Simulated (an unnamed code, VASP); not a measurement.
Two plane-wave programs on SnS

File INCAR:

```
SYSTEM = SnS
PREC = Accurate ; ENCUT = 520
EDIFF = 1E-6 ; ISMEAR = -1
SIGMA = 0.02 ; LREAL = .False.
LASPH = .True. ; NELM = 100
ALGO = Fast ; ISIF = 2
LWAVE = .False. ; LCHARG = .False.
GGA = PE ; NBANDS = 17
```

KPOINTS

```
regular mesh
0
Gamma
  8 8 8
  0 0 0
```

POSCAR

```
SnS
1.0
    0.0425372305      2.9035652234      2.9035652234
    2.9035652234      0.0425372305      2.9035652234
    2.9461024539      2.9461024539      0.0000000000
Sn S
1 1
Direct
    0.0000000000      0.0000000000      0.0000000000
    0.5000000000      0.5000000000      0.5000000000
```

Input for the unnamed code:

```yaml
crystal:
  lattice:
    - [0.0425372305, 2.9035652234, 2.9035652234]
    - [2.9035652234, 0.0425372305, 2.9035652234]
    - [2.9461024539, 2.9461024539, 0.0]
  atoms:
    - { symbol: Sn, position: [0.0, 0.0, 0.0] }
    - { symbol: S, position: [0.5, 0.5, 0.5] }
kpoints:
  mp_grid: { grid: [8, 8, 8] }
  band_path:
    path:
      - [0.0, 0.0, 0.0]
      - [0.5, 0.0, 0.5]
      - [0.625, 0.25, 0.625]
      - [0.375, 0.375, 0.75]
      - [0.5, 0.5, 0.5]
      - [0.5, 0.25, 0.75]
      - [0.5, 0.475, 0.525]
    npoints: 1
hamiltonian:
  xc: pbe
scf:
  occupations: { method: fermi_dirac, width: 0.02 }
  n_extra_bands: 4
output:
  forces: true
  stress: true
  eigenvalues: true
```

Change from the starting cell: shear_xy strain +2.9%.

Alike in both runs: task single point; functional PBE; k mesh 8 × 8 × 8; occupations fermi-dirac, width 0.02 eV; no spin polarisation.

```csv
,VASP,unnamed code
version,VASP 6.6.1,unnamed code
potentials or method,"VASP PAW PBE potentials, release 64 (Sn_d, S)","plane waves, PAW"
plane-wave cutoff (eV),520,420
valence electrons in the cell,20,20
```

|  | VASP | unnamed code | unnamed code less VASP |
| --- | --- | --- | --- |
| pressure (GPa) | 1.0 | 1.1 | +0.06 |
| largest component of the traceless stress (GPa) | 0.58 | 0.58 | +0.002 |

The functional is the same, so the differences come from potentials, cutoffs and numerics.

Caveats: spin-orbit coupling is left out, which moves the levels of the heavy elements. A k mesh can miss the band edges.
